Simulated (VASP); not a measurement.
# TiN in VASP: work function with PBEsol

Aim: the work function of TiN with PBEsol.

Everything below comes from runs of VASP 6.6.1. Logs are shortened: lines on timing, memory, paths and dates and some standing lists are left out, and cuts for length are marked.

## Step 1: The structure

The cell holds a slab with vacuum, 8 atoms: a = 2.975 Å, b = 2.975 Å, c = 26.802 Å, α = 90.00°, β = 90.00°, γ = 90.00°.

The cell was built by a generator and needn't be a form met in nature.

## Step 2: Work function, PBEsol

Contents of INCAR:

```
ALGO = Normal
DIPOL = 0.5 0.5 0.500
EDIFF = 1E-6
ENCUT = 520
GGA = PS
IDIPOL = 3
ISIF = 2
ISMEAR = 1
LASPH = T
LCHARG = T
LDIPOL = T
LELF = T
LREAL = F
LVACPOTAV = T
LVHAR = T
LWAVE = F
NELM = 60
PREC = Accurate
SIGMA = 0.1
```

Contents of KPOINTS:

```
k-points
0
Gamma
  11 11 1
```

Contents of POSCAR:

```
TiN                                     
1.0
    2.9754204700      0.0000000000      0.0000000000
    0.0000000000      2.9754204700      0.0000000000
    0.0000000000      0.0000000000     26.8022089000
  Ti              N             
     4     4
Direct
     0.0000000000000000    0.0000000000000000    0.3870113755365046
     0.5000000000000000    0.5000000000000000    0.4625132141838306
     1.0000000000000000    1.0000000000000000    0.5374867858161692
     0.5000000000000000    0.5000000000000000    0.6129886244634952
     0.5000000000000000    0.5000000000000000    0.3807083869349848
     0.0000000000000000    0.0000000000000000    0.4597651251705135
     0.5000000000000000    0.5000000000000000    0.5402348748294863
     0.0000000000000000    1.0000000000000000    0.6192916130650149
```

Potentials or basis: VASP PAW PBE potentials, release 64 (Ti_sv, N).

Command:

```
$ cat potpaw_PBE.64/Ti_sv/POTCAR potpaw_PBE.64/N/POTCAR > POTCAR
$ mpirun -np 1 vasp_std > vasp.out
```

OUTCAR:

```text
EDIFF = 1E-6
   ENCUT = 520
   GGA = PS
   ISIF = 2
   ISMEAR = 1
   LASPH = T
   LREAL = F
   NELM = 60
   PREC = Accurate

 ion  position               nearest neighbor table
   1  0.000  0.000  0.387-   6 1.95   5 2.11   5 2.11   5 2.11   5 2.11   2 2.92   2 2.92   2 2.92
                             2 2.92
   2  0.500  0.500  0.463-   7 2.08   6 2.11   6 2.11   6 2.11   6 2.11   5 2.19   3 2.91   3 2.91
                             3 2.91   3 2.91   1 2.92   1 2.92   1 2.92   1 2.92
   3  0.000  0.000  0.537-   6 2.08   7 2.11   7 2.11   7 2.11   7 2.11   8 2.19   2 2.91   2 2.91
                             2 2.91   2 2.91   4 2.92   4 2.92   4 2.92   4 2.92
   4  0.500  0.500  0.613-   7 1.95   8 2.11   8 2.11   8 2.11   8 2.11   3 2.92   3 2.92   3 2.92
                             3 2.92
   5  0.500  0.500  0.381-   1 2.11   1 2.11   1 2.11   1 2.11   2 2.19
   6  0.000  0.000  0.460-   1 1.95   3 2.08   2 2.11   2 2.11   2 2.11   2 2.11
   7  0.500  0.500  0.540-   4 1.95   2 2.08   3 2.11   3 2.11   3 2.11   3 2.11
   8  0.000  0.000  0.619-   4 2.11   4 2.11   4 2.11   4 2.11   3 2.19

  LATTYP: Found a simple tetragonal cell.
 ALAT       =     2.9754204700
 C/A-ratio  =     9.0078727260

  Lattice vectors:

 A1 = (   2.9754204700,   0.0000000000,   0.0000000000)
 A2 = (   0.0000000000,   2.9754204700,   0.0000000000)
 A3 = (   0.0000000000,   0.0000000000,  26.8022089000)

Analysis of symmetry for initial positions (statically):
=====================================================================
 Subroutine PRICEL returns:
 Original cell was already a primitive cell.

 Routine SETGRP: Setting up the symmetry group for a
 simple tetragonal supercell.

 Subroutine GETGRP returns: Found 16 space group operations
 (whereof  8 operations were pure point group operations)
 out of a pool of 16 trial point group operations.

The static configuration has the point symmetry C_4v.
 The point group associated with its full space group is D_4h.

Analysis of symmetry for dynamics (positions and initial velocities):
=====================================================================
 Subroutine PRICEL returns:
 Original cell was already a primitive cell.

 Routine SETGRP: Setting up the symmetry group for a
 simple tetragonal supercell.

 Subroutine GETGRP returns: Found 16 space group operations
 (whereof  8 operations were pure point group operations)
 out of a pool of 16 trial point group operations.

The dynamic configuration has the point symmetry C_4v.
 The point group associated with its full space group is D_4h.

 Subroutine INISYM returns: Found 16 space group operations
 (whereof  8 operations are pure point group operations),
 and found     1 'primitive' translations

----------------------------------------------------------------------------------------

                                     Primitive cell

  volume of cell :     237.2834

  direct lattice vectors                    reciprocal lattice vectors
     2.975420470  0.000000000  0.000000000     0.336086953  0.000000000  0.000000000
     0.000000000  2.975420470  0.000000000     0.000000000  0.336086953  0.000000000
     0.000000000  0.000000000 26.802208900     0.000000000  0.000000000  0.037310358

  length of vectors
     2.975420470  2.975420470 26.802208900     0.336086953  0.336086953  0.037310358

  position of ions in fractional coordinates (direct lattice)
     0.000000000  0.000000000  0.387011376
     0.500000000  0.500000000  0.462513214
     0.000000000  0.000000000  0.537486786
     0.500000000  0.500000000  0.612988624
     0.500000000  0.500000000  0.380708387
     0.000000000  0.000000000  0.459765125
     0.500000000  0.500000000  0.540234875
     0.000000000  0.000000000  0.619291613

  ion indices of the primitive-cell ions
   primitive index   ion index
                 1           1
                 2           2
                 3           3
                 4           4
                 5           5
                 6           6
                 7           7
                 8           8

----------------------------------------------------------------------------------------

 KPOINTS: k-points

Automatic generation of k-mesh.
 Grid dimensions read from file:
 generate k-points for:   11   11    1

 Generating k-lattice:

  Cartesian coordinates                     Fractional coordinates (reciprocal lattice)
     0.030553359  0.000000000  0.000000000     0.090909091  0.000000000  0.000000000
     0.000000000  0.030553359  0.000000000     0.000000000  0.090909091  0.000000000
     0.000000000  0.000000000  0.037310358     0.000000000  0.000000000  1.000000000

  Length of vectors
     0.030553359  0.030553359  0.037310358

  Shift w.r.t. Gamma in fractional coordinates (k-lattice)
     0.000000000  0.000000000  0.000000000

 Subroutine IBZKPT returns following result:
 ===========================================

 Found     21 irreducible k-points:

 Following reciprocal coordinates:
            Coordinates               Weight
  0.000000  0.000000  0.000000      1.000000
  0.090909  0.000000  0.000000      4.000000
  0.181818  0.000000  0.000000      4.000000
  0.272727  0.000000  0.000000      4.000000
  0.363636  0.000000  0.000000      4.000000
  0.454545  0.000000  0.000000      4.000000
[... 13 lines left out ...]
  0.454545  0.363636  0.000000      8.000000
  0.454545  0.454545  0.000000      4.000000
   k-points           NKPTS =     21   k-points in BZ     NKDIM =     21   number of bands    NBANDS=     40
   number of dos      NEDOS =    301   number of ions     NIONS =      8
   total plane-waves  NPLWV = 115200
   dimension x,y,z NGX =    24 NGY =   24 NGZ =  200
   dimension x,y,z NGXF=    48 NGYF=   48 NGZF=  400
   ions per type =               4   4
   NGX,Y,Z   is equivalent  to a cutoff of  13.41, 13.41, 12.41 a.u.
   NGXF,Y,Z  is equivalent  to a cutoff of  26.82, 26.82, 24.81 a.u.
 SYSTEM =  unknown system
   PREC   = accura    normal or accurate (medium, high low for compatibility)
   ISTART =      0    job   : 0-new  1-cont  2-samecut
   ICHARG =      2    charge: 1-file 2-atom 10-const
   ISPIN  =      1    spin polarized calculation?
   LNONCOLLINEAR =      F non collinear calculations
   LSORBIT =      F    spin-orbit coupling
   LASPH  =      T    aspherical Exc in radial PAW
   ENCUT  =  520.0 eV  38.22 Ry    6.18 a.u.   5.53  5.53 49.83*2*pi/ulx,y,z
   NELM   =     60;   NELMIN=  2; NELMDL= -5     # of ELM steps
   EDIFF  = 0.1E-05   stopping-criterion for ELM
   LREAL  =      F    real-space projection
   EDIFFG = 0.1E-04   stopping-criterion for IOM
   NSW    =      0    number of steps for IOM
   IBRION =     -1    ionic relax: 0-MD 1-quasi-New 2-CG
   NFREE  =      0    steps in history (QN), initial steepest desc. (CG)
   ISIF   =      2    stress and relaxation
   ISYM   =      2    0-nonsym 1-usesym 2-fastsym
   POTIM  = 0.5000    time-step for ionic-motion
   TEBEG  =    0.0;   TEEND  =   0.0 temperature during run
   PSTRESS=    0.0 pullay stress
   NELECT =      68.0000    total number of electrons
   NUPDOWN=      -1.0000    fix difference up-down
   EMIN   =  10.00;   EMAX   =-10.00  energy-range for DOS
   EFERMI =   0.00;   METHOD = LEGACY
   ISMEAR =     1;   SIGMA  =   0.10  broadening in eV -4-tet -1-fermi 0-gaus
   EFERMI_NEDOS =   21; number of points for ismear=-14 and -15
   IALGO  =     38    algorithm
   IMIX   =      4    mixing-type and parameters
     AMIX     =   0.40;   BMIX     =  1.00
     AMIX_MAG =   1.60;   BMIX_MAG =  1.00
  volume/ion in A,a.u.               =      29.66       200.16
  Fermi-wavevector in a.u.,A,eV,Ry     =   1.079333  2.039643 15.850233  1.164959
  Thomas-Fermi vector in A             =   2.215295
   LORBIT       =      0    0 simple, 1 ext, 2 COOP (PROOUT), +10 PAW based schemes
   GGA     = PS    functional components
   LHFCALC =     F    Hartree Fock is set to
   AEXX    =    0.0000 exact exchange contribution
   IVDW    =     0    specifies the selected vdW correction
   LEPSILON=     F    determine dielectric tensor
   LRPA    =     F    only Hartree local field effects (RPA)
 non-spin polarized calculation
 Methfessel and Paxton  Order N= 1 SIGMA  =   0.10
  energy-cutoff  :      520.00
  volume of cell :      237.28
 maximum number of plane-waves:      6453
 NGX is ok and might be reduce to    24
   NGX = 11   NGY = 11   NGZ = 99

 number of electron      67.9999978 magnetization

 dipolmoment           0.000000      0.000000      0.000000 electrons x Angstroem

 Free energy of the ion-electron system (eV)
  ---------------------------------------------------
  ext. energy  EPLUGINS =         0.00000000
  ---------------------------------------------------
  free energy    TOTEN  =       -81.40354993 eV

  energy without entropy =      -81.40042560  energy(sigma->0) =      -81.40250848

 E-fermi :   1.6937     XC(G=0):  -4.8138

 val. band max:        1.6713922620   @ k =   0.0909   0.0909   0.0000
 cond. band min:       1.7052590567   @ k =   0.4545   0.3636   0.0000
 fundamental gap:      0.0338667947
 Fermi energy:         1.6937182988

 k-point     1 :       0.0000    0.0000    0.0000
  band No.  band energies     occupation
      1     -55.9232      2.00000
      2     -55.9200      2.00000
      3     -55.7080      2.00000
      4     -55.6157      2.00000
      5     -32.5468      2.00000
      6     -32.5198      2.00000
[... 32 lines left out ...]
     39       2.0286     -0.00002
     40       2.3247     -0.00000

 k-point     2 :       0.0909    0.0000    0.0000
  band No.  band energies     occupation
      1     -55.9195      2.00000
      2     -55.9166      2.00000
      3     -55.7039      2.00000
      4     -55.6151      2.00000
      5     -32.5394      2.00000
      6     -32.5243      2.00000
[... 32 lines left out ...]
     39       2.0481     -0.00001
     40       2.4576     -0.00000

 k-point     3 :       0.1818    0.0000    0.0000
  band No.  band energies     occupation
      1     -55.9096      2.00000
      2     -55.9076      2.00000
      3     -55.6925      2.00000
      4     -55.6140      2.00000
      5     -32.5413      2.00000
      6     -32.5222      2.00000
[... 32 lines left out ...]
     39       2.1577     -0.00000
     40       2.6110     -0.00000

 k-point     4 :       0.2727    0.0000    0.0000
  band No.  band energies     occupation
      1     -55.8967      2.00000
      2     -55.8956      2.00000
      3     -55.6758      2.00000
      4     -55.6141      2.00000
      5     -32.5756      2.00000
      6     -32.5162      2.00000
[... 32 lines left out ...]
     39       2.6778     -0.00000
     40       2.7805     -0.00000
[... 643 lines left out ...]
     39       3.6065     -0.00000
     40       3.8761      0.00000

 k-point    20 :       0.4545    0.3636    0.0000
  band No.  band energies     occupation
      1     -55.8492      2.00000
      2     -55.8491      2.00000
      3     -55.6053      2.00000
      4     -55.5996      2.00000
      5     -32.4962      2.00000
      6     -32.4835      2.00000
[... 32 lines left out ...]
     39       3.6286     -0.00000
     40       3.8658      0.00000

 k-point    21 :       0.4545    0.4545    0.0000
  band No.  band energies     occupation
      1     -55.8439      2.00000
      2     -55.8438      2.00000
      3     -55.5979      2.00000
      4     -55.5959      2.00000
      5     -32.4918      2.00000
      6     -32.4844      2.00000
[... 32 lines left out ...]
     39       3.5317     -0.00000
     40       3.6847     -0.00000

------------------------ aborting loop because EDIFF is reached ----------------------------------------

  FORCE on cell =-STRESS in cart. coord.  units (eV):
  Direction    XX          YY          ZZ          XY          YZ          ZX
  --------------------------------------------------------------------------------------
  -------------------------------------------------------------------------------------
  Total       -4.0238001     -4.0238001     -0.0737733      0.0000000      0.0000000      0.0000000
  in kB      -27.1693782    -27.1693782     -0.4981299      0.0000000      0.0000000      0.0000000
  external PRESSURE =     -18.2789621 kB  Pullay stress =       0.0000000 kB

 VOLUME and BASIS-vectors are now :
 -----------------------------------------------------------------------------
  energy-cutoff  :      520.00
  volume of cell :      237.28
      direct lattice vectors                 reciprocal lattice vectors
     2.975420470  0.000000000  0.000000000     0.336086953  0.000000000  0.000000000
     0.000000000  2.975420470  0.000000000     0.000000000  0.336086953  0.000000000
     0.000000000  0.000000000 26.802208900     0.000000000  0.000000000  0.037310358

 POSITION                                       TOTAL-FORCE (eV/Angst)
 -----------------------------------------------------------------------------------
      0.00000      0.00000     10.37276         0.000000      0.000000     -0.014643
      1.48771      1.48771     12.39638        -0.000000     -0.000000      0.001907
      0.00000      0.00000     14.40583         0.000000      0.000000     -0.001907
      1.48771      1.48771     16.42945         0.000000     -0.000000      0.014643
      1.48771      1.48771     10.20383         0.000000     -0.000000      0.013185
      0.00000      0.00000     12.32272         0.000000      0.000000     -0.001304
      1.48771      1.48771     14.47949        -0.000000      0.000000      0.001304
      0.00000      0.00000     16.59838         0.000000      0.000000     -0.013185
 -----------------------------------------------------------------------------------
    total drift:                                0.000000      0.000000      0.000000

  FREE ENERGIE OF THE ION-ELECTRON SYSTEM (eV)
  ---------------------------------------------------
  free  energy   TOTEN  =       -81.4035499284 eV

  energy  without entropy=      -81.4004255963  energy(sigma->0) =      -81.40250848

 vacuum level on the upper side and lower side of the slab         4.562         4.562
```

Run time: 4.7 min. Hardware: 1 thread of Intel Xeon Platinum 8488C (Sapphire Rapids), shared host; peak memory 0.41 GiB.

What came out:

```yaml
Free_energy: -81.4035 eV
Largest_force: 0.015 eV/Å
Band_gap_on_the_k_mesh: none (metal or under the smearing width)
Work_function_of_the_upper_face: 2.87 eV
Work_function_of_the_lower_face: 2.87 eV
```

Forces on the atoms (eV/Å):
```
Ti   0.000  0.000 -0.015
Ti   0.000  0.000  0.002
Ti   0.000  0.000 -0.002
Ti   0.000  0.000  0.015
N    0.000  0.000  0.013
N    0.000  0.000 -0.001
N    0.000  0.000  0.001
N    0.000  0.000 -0.013
```

Caveat: the PAW data sets were made with another functional, which shifts forces and pressure a little.
